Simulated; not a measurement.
# A defect in a wire: Rh wire along [100], 5 atoms a period, Pd in place of one Rh

Wanted: the relaxed defect and the transmission past it, beside the channels of the perfect wire.

Main program and level: unnamed code; DFT PBE, plane waves, PAW; relaxation of a wire's period, in the first sound run; inputs show where later runs differ.

## 1. Set-up

The cell holds 5 atoms: 5 Rh. Cell: a = 10.630 Å, b = 10.630 Å, c = 3.830 Å, α = 90.0°, β = 90.0°, γ = 90.0°. Vacuum lies along a and b. The structure's axis is c.

## 2. The relaxed wire

Band widths follow the bond lengths, so the wire is relaxed first. The atoms and the third cell vector are free; the box across stays fixed as vacuum. Moments are seeded so that a magnetic state can form if it lies lower. A Fermi-Dirac smearing is set since the result may be a metal. The pressure printed is a third of the stress's trace over the whole box, vacuum included; only the stress along the axis is relaxed.

File input.yaml:

```yaml
crystal:
  lattice:
    - [10.63, 0.0, 0.0]
    - [0.0, 10.63, 0.0]
    - [0.0, 0.0, 3.83]
  atoms:
    - { symbol: Rh, position: [0.5, 0.5, 0.0], spin: 0.8 }
    - { symbol: Rh, position: [0.319849483, 0.5, 0.5], spin: 0.8 }
    - { symbol: Rh, position: [0.5, 0.319849483, 0.5], spin: 0.8 }
    - { symbol: Rh, position: [0.5, 0.680150517, 0.5], spin: 0.8 }
    - { symbol: Rh, position: [0.680150517, 0.5, 0.5], spin: 0.8 }
magnetization:
  spin_polarized: true
kpoints:
  mp_grid: { grid: [1, 1, 21] }
scf:
  occupations: { method: fermi_dirac, width: 0.05 }
hamiltonian:
  xc: pbe
relax:
  cell: { fix: [a, b, alpha, beta, gamma] }
  max_steps: 60
```

Launch:

```sh
dft run input.yaml --threads 4 --pin off --max-ram 16384MiB --backend cpu --events-out ev --progress --plain --runs-dir out
```

Numbers of over 12 decimals in the logs are rounded to 6 here.

Output:

```text
Engine: dft, aarch64-unknown-linux-gnu
Pseudopotentials: kind: paw
Pseudopotential: Rh, paw, valence charge 17, recommended cutoff 420 eV (normal), Rh.paw
Functional definition: PBE
  parameter kappa = 0.804
  parameter beta = 0.066725
  exchange = pbe_x(kappa = kappa, mu = beta*pi^2/3)
  correlation = pbe_c(beta = beta)
Crystal: 5 atoms, lattice volume = 432.778 Å³
Basis set: ecut = 420 eV, 8457 PW (Γ), exchange–correlation on 144×144×54 points (8 copies of the dense FFT grid, shifted against one another)
Bands: 54, of which v1, the nominal top of the filled ones, is band 43 counted from 1 (42 counted from 0)
Symmetry: 16 space group operations
Space group: P4/mmm (ITA 123), of the structure as read, at distance tolerance 7.6e-5 Å
Magnetic group: BNS 123.339 (UNI 999), of the structure as read, at distance tolerance 7.6e-5 Å
k-points: 11 of 21
Non-local potential: Rh, projectors of the file, l = 0: 3, l = 1: 2, l = 2: 2, l = 3: 1
PAW form: soft (Blöchl's): semilocal exchange-correlation on the pseudo side does not see the compensation charge
PAW one-centre angular grid: Rh, 590 points (default); XC on 64 Gauss nodes
Initial density: superposition of atomic densities (neutral atoms: chi_scale 0, normalization atom)
Starting moments: Σ|m| = 4 μB on 5 of 5 sites
Initial wavefunctions: pseudopotential atomic-orbital guess
Functional: x = pbe(κ = 0.804, μ = 0.219515), c = pbe(β = 0.066725)
SCF iter   1: F=—  HF=-32005.784294 eV  |F-HF|=—  |Δ(HF+E_count)|=         —  Δρ=2.11e-2 (↑1.52e-2 ↓2.11e-2)  dr2=9.38e0  dr2_m=2.38e-1  M=3.829 μB ∫|m|=3.876 μB  β_m=0.30  ethr=3.10e-3  ⟨swp⟩=7.2  Hψ=4672  notcnv=0  defer=3
Mixer restart at iter 1: flushing history
preconditioner: auto → LDOS  [metal: Δε(μ)=0.009 eV  Ē_g=4.315 eV  σ=0.050 eV  W_gap=0.04  n_scr=62 (ndim 8)  ℏωp=12.0 eV  f_vac=0.645  D(μ)=15.79/eV (n_scr^D=134)]
spin=Collinear: LDOS preconditioning applied to the charge; magnetization (m = ρ↑ − ρ↓) channel mixes plain (no charge-response kernel on spin).
SCF iter   2: F=—  HF=-32003.609758 eV  |F-HF|=—  |Δ(HF+E_count)|=    2.17e0  Δρ=1.31e-2 (↑8.56e-3 ↓1.31e-2)  dr2=2.23e0  dr2_m=1.52e-1  M=3.953 μB ∫|m|=4.013 μB  β_m=0.41  ethr=3.10e-3  ⟨swp⟩=2.5  Hψ=2120  notcnv=0  defer=38
SCF iter   3: F=—  HF=-32003.249003 eV  |F-HF|=—  |Δ(HF+E_count)|=   3.61e-1  Δρ=5.68e-3 (↑4.67e-3 ↓5.68e-3)  dr2=1.95e-1  dr2_m=5.19e-2  M=4.115 μB ∫|m|=4.210 μB  β_m=0.57  ethr=2.62e-3  ⟨swp⟩=2.2  Hψ=2036  notcnv=0  defer=36
SCF iter   4: F=—  HF=-32003.351828 eV  |F-HF|=—  |Δ(HF+E_count)|=         —  Δρ=5.49e-3 (↑4.65e-3 ↓5.49e-3)  dr2=1.72e-2  dr2_m=9.02e-2  M=5.011 μB ∫|m|=5.135 μB  β_m=0.57  ethr=2.30e-4  ⟨swp⟩=3.2  Hψ=1956  notcnv=0  defer=32
SCF iter   5: F=—  HF=-32003.366876 eV  |F-HF|=—  |Δ(HF+E_count)|=   1.50e-2  Δρ=4.27e-3 (↑3.52e-3 ↓4.27e-3)  dr2=9.91e-3  dr2_m=5.19e-2  M=5.348 μB ∫|m|=5.487 μB  β_m=0.35  ethr=2.02e-5  ⟨swp⟩=2.0  Hψ=1881  notcnv=0  defer=32
SCF iter   6: F=—  HF=-32003.379863 eV  |F-HF|=—  |Δ(HF+E_count)|=   1.30e-2  Δρ=2.76e-3 (↑2.28e-3 ↓2.76e-3)  dr2=4.36e-3  dr2_m=2.17e-2  M=5.677 μB ∫|m|=5.833 μB  β_m=0.70  ethr=1.17e-5  ⟨swp⟩=2.0  Hψ=1893  notcnv=0  defer=32
SCF iter   7: F=—  HF=-32003.386071 eV  |F-HF|=—  |Δ(HF+E_count)|=   6.21e-3  Δρ=8.45e-4 (↑8.45e-4 ↓4.97e-4)  dr2=1.01e-3  dr2_m=1.42e-3  M=6.131 μB ∫|m|=6.327 μB  β_m=0.85  ethr=5.13e-6  ⟨swp⟩=2.4  Hψ=2617  notcnv=0  defer=32
SCF iter   8: F=—  HF=-32003.386647 eV  |F-HF|=—  |Δ(HF+E_count)|=   5.76e-4  Δρ=2.77e-4 (↑2.77e-4 ↓2.47e-4)  dr2=5.40e-5  dr2_m=2.34e-4  M=6.109 μB ∫|m|=6.304 μB  β_m=0.93  ethr=1.19e-6  ⟨swp⟩=2.1  Hψ=1966  notcnv=0  defer=31
SCF iter   9: F=—  HF=-32003.386727 eV  |F-HF|=—  |Δ(HF+E_count)|=   8.09e-5  Δρ=2.21e-4 (↑2.21e-4 ↓1.69e-4)  dr2=1.14e-4  dr2_m=1.10e-4  M=6.149 μB ∫|m|=6.349 μB  β_m=0.96  ethr=6.36e-8  ⟨swp⟩=2.2  Hψ=2146  notcnv=0  defer=31
SCF iter  10: F=—  HF=-32003.386703 eV  |F-HF|=—  |Δ(HF+E_count)|=   2.43e-5  Δρ=1.44e-4 (↑1.44e-4 ↓1.27e-4)  dr2=2.44e-5  dr2_m=5.42e-5  M=6.173 μB ∫|m|=6.375 μB  β_m=0.98  ethr=6.36e-8  ⟨swp⟩=2.0  Hψ=1980  notcnv=0  defer=31
SCF iter  11: F=—  HF=-32003.386708 eV  |F-HF|=—  |Δ(HF+E_count)|=   4.95e-6  Δρ=7.59e-5 (↑4.94e-5 ↓7.59e-5)  dr2=1.20e-5  dr2_m=1.19e-5  M=6.192 μB ∫|m|=6.394 μB  β_m=0.99  ethr=2.87e-8  ⟨swp⟩=2.0  Hψ=2142  notcnv=0  defer=31
SCF iter  12: F=—  HF=-32003.386714 eV  |F-HF|=—  |Δ(HF+E_count)|=   5.77e-6  Δρ=2.17e-5 (↑2.17e-5 ↓1.40e-5)  dr2=2.50e-6  dr2_m=5.89e-7  M=6.185 μB ∫|m|=6.387 μB  β_m=0.83  ethr=1.41e-8  ⟨swp⟩=2.0  Hψ=2012  notcnv=0  defer=31
SCF iter  13: F=—  HF=-32003.386713 eV  |F-HF|=—  |Δ(HF+E_count)|=   5.13e-7  Δρ=6.48e-6 (↑4.70e-6 ↓6.48e-6)  dr2=4.21e-7  dr2_m=5.03e-8  M=6.183 μB ∫|m|=6.384 μB  β_m=0.71  ethr=2.94e-9  ⟨swp⟩=2.0  Hψ=2135  notcnv=0  defer=31
SCF iter  14: F=—  HF=-32003.386713 eV  |F-HF|=—  |Δ(HF+E_count)|=   7.43e-8  Δρ=3.51e-6 (↑1.22e-6 ↓3.51e-6)  dr2=3.32e-8  dr2_m=1.73e-8  M=6.182 μB ∫|m|=6.384 μB  β_m=0.86  ethr=1.18e-10  ⟨swp⟩=3.0  Hψ=4045  notcnv=0
SCF iter  15: F=-32003.386713 eV  HF=-32003.386713 eV  |F-HF|=3.64e-12  |Δ(HF+E_count)|=   1.22e-8  Δρ=1.17e-6 (↑4.44e-7 ↓1.17e-6)  dr2=1.56e-9  dr2_m=1.93e-9  M=6.182 μB ∫|m|=6.384 μB  ethr=3.91e-11  ⟨swp⟩=3.0  Hψ=3082  notcnv=0
SCF 1 converged in 15 iterations: F = -32003.386713 eV  dr2 = 1.56e-9
  greatest PAW one-centre occupation: 1.000 electrons in one spin orbital (limit 2), on the Rh atom at site 0 (counted from 0), in its partial waves of l = 0
relax step   1: F+E_penalty+E_count = -32003.38671332 eV  Δ(F+E_penalty+E_count) = +0.000e0 eV  max|allowed force component| = 2.294e0 eV/Å  Δτ_max = 0.0000 Å  P = -3.423 GPa  Ω = 432.778 Å³  fix = [a, b, alpha, beta, gamma]  reactions: a -3.234, b -3.234 GPa  (15 SCF iters, dr2 threshold 1.00e-7 eV, accepted)
Crystal: 5 atoms, lattice volume = 423.956 Å³
Basis set: ecut = 420 eV, 8305 PW (Γ), exchange–correlation on 144×144×54 points (8 copies of the dense FFT grid, shifted against one another)
Initial density: handed on by an earlier stage of this run
Starting moments: Σ|m| = 4 μB on 5 of 5 sites; this step starts from the density that it was given
Initial wavefunctions: those handed on with the density
iter 1 solved again at ethr=5.47e-4 eV; its pass at ethr=3.10e-3 eV (dr2=4.65e-1 eV) is discarded
SCF iter   1: F=—  HF=-32004.246155 eV  |F-HF|=—  |Δ(HF+E_count)|=         —  Δρ=1.25e-2 (↑1.13e-2 ↓1.25e-2)  dr2=4.77e-1  dr2_m=3.97e-1  M=4.900 μB ∫|m|=5.119 μB  β_m=0.30  ethr=5.47e-4  ⟨swp⟩=1.5  Hψ=6143  notcnv=0
[...]
relax step  11: F+E_penalty+E_count = -32005.39587904 eV  Δ(F+E_penalty+E_count) = +4.390e-2 eV  max|allowed force component| = 3.790e-2 eV/Å  Δτ_max = 0.1108 Å  P = +1.124 GPa  Ω = 282.530 Å³  energy of the carried Pulay correction = +1.585e-2 eV  fix = [a, b, alpha, beta, gamma]  (10 SCF iters, dr2 threshold 5.00e-7 eV, rejected (line search))
relax step  12: F+E_penalty+E_count = -32005.51224898 eV  Δ(F+E_penalty+E_count) = -7.247e-2 eV  max|allowed force component| = 1.795e-1 eV/Å  Δτ_max = 0.0797 Å  P = -0.455 GPa  Ω = 294.321 Å³  energy of the carried Pulay correction = +1.437e-2 eV  fix = [a, b, alpha, beta, gamma]  reactions: a -0.466, b -0.466 GPa  (11 SCF iters, accepted)
relax step  13: F+E_penalty+E_count = -32005.51787174 eV  Δ(F+E_penalty+E_count) = -5.623e-3 eV  max|allowed force component| = 2.091e-2 eV/Å  Δτ_max = 0.0138 Å  P = -0.073 GPa  Ω = 294.300 Å³  energy of the carried Pulay correction = +1.437e-2 eV  fix = [a, b, alpha, beta, gamma]  reactions: a -0.087, b -0.087 GPa  (7 SCF iters, dr2 threshold 5.00e-7 eV, accepted)
relax step  14: F+E_penalty+E_count = -32005.51794473 eV  Δ(F+E_penalty+E_count) = -7.299e-5 eV  max|allowed force component| = 1.519e-4 eV/Å  Δτ_max = 0.0018 Å  P = -0.024 GPa  Ω = 294.308 Å³  energy of the carried Pulay correction = +1.437e-2 eV  fix = [a, b, alpha, beta, gamma]  reactions: a -0.037, b -0.037 GPa  (6 SCF iters, dr2 threshold 2.73e-8 eV, accepted)
Basis set: ecut = 420 eV, 5773 PW (Γ), exchange–correlation on 144×144×36 points (8 copies of the dense FFT grid, shifted against one another)
Initial wavefunctions: pseudopotential atomic-orbital guess (no wavefunctions were taken with the density)
iter 1 solved again at ethr=2.16e-6 eV; its pass at ethr=3.10e-3 eV (dr2=1.84e-3 eV) is discarded
SCF iter   1: F=—  HF=-32005.507746 eV  |F-HF|=—  |Δ(HF+E_count)|=         —  Δρ=2.13e-4 (↑2.13e-4 ↓2.03e-4)  dr2=1.22e-4  dr2_m=3.46e-6  M=3.529 μB ∫|m|=3.612 μB  β_m=0.65  ethr=2.16e-6  ⟨swp⟩=3.1  Hψ=7695  notcnv=0
preconditioner: auto → LDOS  [metal: Δε(μ)=0.022 eV  Ē_g=5.124 eV  σ=0.050 eV  W_gap=0.11  n_scr=20 (ndim 8)  ℏωp=14.5 eV  f_vac=0.615  D(μ)=7.96/eV (n_scr^D=44)]
spin=Collinear: LDOS preconditioning applied to the charge; magnetization (m = ρ↑ − ρ↓) channel mixes plain (no charge-response kernel on spin).
SCF iter   2: F=—  HF=-32005.508212 eV  |F-HF|=—  |Δ(HF+E_count)|=   4.67e-4  Δρ=6.60e-5 (↑6.60e-5 ↓6.32e-5)  dr2=1.08e-5  dr2_m=1.24e-6  M=3.531 μB ∫|m|=3.613 μB  β_m=0.50  ethr=1.43e-7  ⟨swp⟩=3.0  Hψ=2266  notcnv=0
SCF iter   3: F=—  HF=-32005.508224 eV  |F-HF|=—  |Δ(HF+E_count)|=   1.18e-5  Δρ=3.48e-5 (↑3.48e-5 ↓3.30e-5)  dr2=1.78e-6  dr2_m=6.02e-7  M=3.531 μB ∫|m|=3.614 μB  β_m=0.59  ethr=1.27e-8  ⟨swp⟩=2.0  Hψ=1677  notcnv=0
SCF iter   4: F=—  HF=-32005.508229 eV  |F-HF|=—  |Δ(HF+E_count)|=   4.75e-6  Δρ=1.53e-5 (↑1.06e-5 ↓1.53e-5)  dr2=3.87e-7  dr2_m=2.77e-7  M=3.532 μB ∫|m|=3.614 μB  β_m=0.68  ethr=2.09e-9  ⟨swp⟩=2.0  Hψ=2129  notcnv=0
SCF iter   5: F=—  HF=-32005.508229 eV  |F-HF|=—  |Δ(HF+E_count)|=   2.59e-7  Δρ=6.55e-6 (↑3.59e-6 ↓6.55e-6)  dr2=1.20e-7  dr2_m=4.83e-8  M=3.532 μB ∫|m|=3.614 μB  β_m=0.69  ethr=4.55e-10  ⟨swp⟩=2.8  Hψ=2516  notcnv=0
SCF iter   6: F=—  HF=-32005.508229 eV  |F-HF|=—  |Δ(HF+E_count)|=  7.20e-10  Δρ=2.15e-6 (↑1.43e-6 ↓2.15e-6)  dr2=4.50e-9  dr2_m=5.95e-9  M=3.532 μB ∫|m|=3.614 μB  β_m=0.79  ethr=1.41e-10  ⟨swp⟩=2.2  Hψ=1836  notcnv=0
SCF iter   7: F=—  HF=-32005.508229 eV  |F-HF|=—  |Δ(HF+E_count)|=   6.70e-9  Δρ=4.98e-7 (↑3.17e-7 ↓4.98e-7)  dr2=4.62e-10  dr2_m=2.00e-10  M=3.532 μB ∫|m|=3.615 μB  β_m=0.87  ethr=5.29e-12  ⟨swp⟩=2.0  Hψ=2053  notcnv=0
SCF iter   8: F=—  HF=-32005.508229 eV  |F-HF|=—  |Δ(HF+E_count)|=   9.51e-8  Δρ=1.08e-7 (↑6.09e-8 ↓1.08e-7)  dr2=2.84e-11  dr2_m=9.36e-12  M=3.532 μB ∫|m|=3.615 μB  β_m=0.86  ethr=1.00e-12  ⟨swp⟩=3.1  Hψ=2060  notcnv=0
SCF iter   9: F=-32005.508229 eV  HF=-32005.508229 eV  |F-HF|=5.09e-11  |Δ(HF+E_count)|=  1.31e-10  Δρ=5.90e-8 (↑3.04e-8 ↓5.90e-8)  dr2=4.70e-11  dr2_m=1.25e-12  M=3.532 μB ∫|m|=3.615 μB  ethr=1.00e-12  ⟨swp⟩=3.3  Hψ=4135  notcnv=0
SCF 15 converged in 9 iterations: F = -32005.508229 eV  dr2 = 4.70e-11
relax step  15: F+E_penalty+E_count = -32005.50822920 eV  Δ(F+E_penalty+E_count) = +9.716e-3 eV  max|allowed force component| = 1.830e-3 eV/Å  Δτ_max = 0.0000 Å  P = -0.022 GPa  Ω = 294.308 Å³  fix = [a, b, alpha, beta, gamma]  reactions: a -0.034, b -0.034 GPa  stress off target by 2.92e-3 GPa on what of the cell is left free  SCF on the basis re-selected at this cell (its energy is not comparable with the rows above)  (9 SCF iters)
basis re-selected at this cell: Δ(F+E_penalty+E_count) = +9.716e-3 eV, ΔP = +0.002 GPa vs the last step (what re-selecting the basis moved, of the pressure what is left beyond the Pulay correction that the steps carried, after the strain that the cell walked since its last selection, with what the two solves' SCF thresholds leave and, on support functions, any second-order correction that the steps lacked; it is no measure of the basis error at this ecutwfc). The dense FFT grid was sized anew with the basis: this SCF ran on 72×72×18 points, the steps before it on 72×72×27, so part of this shift can come from that change (see relax.cell in the input reference). [rest of the remark cut]
SCF converged after 9 iterations
Magnetization: 3.5319 μB (44.2660 up, 40.7340 down)
Absolute magnetization: 3.6146 μB (∫|ρ↑−ρ↓|, with the PAW one-centre terms)
Spin contamination: 0.0183 ħ² per cell (⟨S²⟩ above its minimum at these occupations)
Per-site moments (μB) at R_I (Å): [(0.407551, 1.038499), (0.709949, 1.038499), (0.709949, 1.038499), (0.709949, 1.038499), (0.709949, 1.038499)]
Free energy (F): -32005.508229 eV
Harris-Foulkes:  -32005.508229 eV  (|F-HF|=5.09e-11)
Internal energy: -32005.440481 eV  (E = F + TS)
E sigma→0 (E₀):  -32005.474355 eV
Entropy (-TS):   -0.067749 eV (-13.550 meV/atom)
Fermi energy:    1.745368 eV
--- Per-component energies (eV) ---
  E_band       = -2117.837973
  E_kinetic    = 2864.068221
  E_local      = -39709.586070  (includes V_loc(G=0)·N_el)
  E_nonlocal   = 1791.974629
  E_hartree    = 17840.594413
  E_xc         = -1098.761771
  E_vxc        = -1377.628427  (∫ρ·V_xc dr)
  E_paw        = -17942.563056  (= ΣΔE_a)
  E_vpaw       = -1367.859302  (= ΣTr[D̂ρ^β])
  E_aug_tail   = 0.004489  (compensation charges beyond the density's cutoff)
  E_ewald      = 4248.828665
  E_smearing   = -0.067749  (= −TS)
  E_closure    = 0.000000  (closes the sum)
  Σ components = -32005.508229   (vs F -32005.508229, Δ=0.00e0)
--- Forces (eV/Å), atoms counted from 1 ---
  atom   1  Rh     0.00000000     0.00000000     0.00000000
  atom   2  Rh    -0.00182950     0.00000000     0.00000000
  atom   3  Rh     0.00000000    -0.00182950     0.00000000
  atom   4  Rh     0.00000000     0.00182950     0.00000000
  atom   5  Rh     0.00182950     0.00000000     0.00000000
  max |Σ_I F_I| component: 4.34e-19 eV/Å
--- Stress (GPa, compression-positive) ---
       -0.033752       0.000000       0.000000
        0.000000      -0.033752       0.000000
        0.000000       0.000000       0.002921
  P = ⅓ Tr σ = -0.0215 GPa (-0.215 kbar)
--- Relaxed structure (14 steps of the walk, 13 accepted, 1 SCFs on fresh bases) ---
  F+E_penalty+E_count = -32005.50822920 eV   max|allowed force component| = 1.830e-3 eV/Å   (the final SCF, on the basis selected at the relaxed cell)
  cell:  # Å, volume = 294.3081 Å³
    - [10.63, 0.0, 0.0]
    - [0.0, 10.63, 0.0]
    - [0.0, 0.0, 2.604568]
  atoms:
    - { symbol: Rh, position: [0.500000, 0.500000, 0.0] }
    - { symbol: Rh, position: [0.297311, 0.500000, 0.500000] }
    - { symbol: Rh, position: [0.500000, 0.297311, 0.500000] }
    - { symbol: Rh, position: [0.500000, 0.702689, 0.500000] }
    - { symbol: Rh, position: [0.702689, 0.500000, 0.500000] }
```

Wall time 2.3 min (4 threads of Arm Neoverse V1, shared host); peak memory 1 GiB.

The steps of the relaxation:

```
step  energy less that of the first step (eV)  largest force component (eV/Å)  pressure (GPa)  volume (Å³)
   1                                   0.0000                          2.2944           -3.42       432.78
   2                                  -0.8963                          0.9578            0.84       423.96
   3                                  -1.0202                          0.3235           -0.74       415.76
   4                                  -1.0977                          0.1532           -0.54       404.12
   5                                  -1.2237                          0.1181           -0.11       383.02
   6                                  -1.2956                          0.2079            0.27       361.90
   7                                  -1.3132                          0.0779           -0.02       356.44
   8                                  -1.4075                          0.3870            0.13       342.22
   9                                  -1.6993                          0.6393            0.31       321.01
  10                                  -2.0531                          0.6324            0.94       299.78
  11                                  -2.0092                          0.0379            1.12       282.53
  12                                  -2.1255                          0.1795           -0.46       294.32
  13                                  -2.1312                          0.0209           -0.07       294.30
  14                                  -2.1312                          0.0002           -0.02       294.31
 15*                                  -2.1215                          0.0018           -0.02       294.31
```

Relaxation steps marked * repeat the geometry before them on a plane-wave basis chosen anew for their cell, so energy and pressure can jump there. Relaxation step 11 was tried and not accepted.

Forces are held to the 16 operations that the run works with; a distortion that breaks them can't arise in this run.

```
cell as run  before  after   change
      c (Å)   3.830  2.605  -32.0 %
```

The atoms that moved most (Å, along periodic axes as changes of fractional coordinates times the final cell, across vacuum about the mean position):

```
atom      dx      dy     dz  length
 Rh2  -0.240   0.000  0.000   0.240
 Rh3   0.000  -0.240  0.000   0.240
 Rh4   0.000   0.240  0.000   0.240
 Rh5   0.240   0.000  0.000   0.240
```

Final coordinates:

```cif
data_structure
_symmetry_space_group_name_H-M 'P 1'
_symmetry_Int_Tables_number 1
_cell_length_a 10.6300
_cell_length_b 10.6300
_cell_length_c 2.6046
_cell_angle_alpha 90.000
_cell_angle_beta 90.000
_cell_angle_gamma 90.000
_cell_volume 294.31
loop_
_atom_site_label
_atom_site_type_symbol
_atom_site_fract_x
_atom_site_fract_y
_atom_site_fract_z
_atom_site_occupancy
Rh1 Rh 0.50000 0.50000 0.00000 1
Rh2 Rh 0.29731 0.50000 0.50000 1
Rh3 Rh 0.50000 0.29731 0.50000 1
Rh4 Rh 0.50000 0.70269 0.50000 1
Rh5 Rh 0.70269 0.50000 0.50000 1
```

Numbers from this step:

| Property | Result |
| --- | --- |
| energy at zero smearing | -32005.4744 eV |
| total moment | 3.532 μB |
| absolute moment | 3.615 μB |
| cell length along the wire | 2.605 Å |

Site moment by atom:

```
atom  site moment (μB)
 Rh1             0.408
 Rh2             0.710
 Rh3             0.710
 Rh4             0.710
 Rh5             0.710
```

The cell's length comes to 2.605 Å with an absolute moment of 3.61 μB a cell. That is -32 % against the start, more than a small adjustment. 5 contacts a cell pass between under 1.1 and over 1.27 times the sum of covalent radii, so the wire has rearranged from the shape that names it.

(Continued in part 2 of 5.)

[Logs are printed without paths, hosts, clocks, repeated set-up lines and the standing remarks that a program may print on its own settings, such as how far it seeks lower states.]

[Hosts, paths, dates, database ids (printed as entryN), source tags and the programs' standing remarks are cut or masked in the printed files.]
